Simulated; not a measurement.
The elements of this relaxed trial crystal are hidden behind letters.

```
lattice vectors (Å)
  -1.6175    1.6175    7.9882
   1.6175   -1.6175    7.9882
   1.6175    1.6175   -7.9882
fractional positions
X 0.0000 0.0000 0.0000
X 0.6418 0.6418 0.0000
X 0.3582 0.3582 0.0000
Z 0.1374 0.1374 0.0000
Z 0.2230 0.2230 0.0000
Z 0.8626 0.8626 0.0000
Z 0.7770 0.7770 0.0000
Z 0.5000 0.5000 0.0000
```

Theory: DFT PBE, scalar-relativistic, plane waves, PAW. Settings of the last relaxation (8-atom cell): 420 eV, 14×14×14 k points, Gaussian smearing of 0.10 eV, no spin polarisation.

- Space group: I4/mmm (No. 139)
- Conventional cell: a = 3.235 Å, c = 15.976 Å
- Volume per atom: 10.45 Å³
- Density: 6.73 g/cm³
- Formation energy: +0.24 eV/atom
- Gap on the 14×14×14 mesh of the 8-atom cell: 0 eV (a metal)

Energies are uncorrected and count from the elements' standard states at the same level.

Q: X is a d-block element of period 5 and Z is a p-block element of period 2. Which elements are they?

A: X = Nb, Z = C, so the formula is Nb3C5. Density times volume gives a mean mass of 6.73 × 10.45/1.6605 = 42.4 u per atom, and this set has 42.3 u. Among the elements that the hints allow, noble gases aside, only these give it. Around Nb on a site of symmetry 4/mmm lie 6 C at 2.20–2.29 Å; Nb on a site of symmetry 4mm has 6 C at 2.16–2.29 Å and 4 C at 2.63 Å; around C on a site of symmetry 4mm lie 1 C at 1.37 Å and 5 Nb at 2.20–2.29 Å; 2 more sites not described.

A structure relaxed within its symmetry needn't be a true minimum. Another cell of the same search, in Pmmm, lies 208 meV/atom lower, so this cell isn't the stable form at this level.

Wall time of the runs with 8 atoms in the input, where recorded: PBE single point, 48 s; PBE cell relaxation (3 runs), 63 s to 4.3 min each. They ran on one thread of Arm Neoverse V2. Launch command: `dft run input.yaml --threads 1 --pin off --max-ram 2560MiB --backend cpu --events-out ev --progress --plain --runs-dir out`. The times give a sense of scale, and aren't a controlled comparison. The hosts were shared, so the times are rough. The program was a development build.
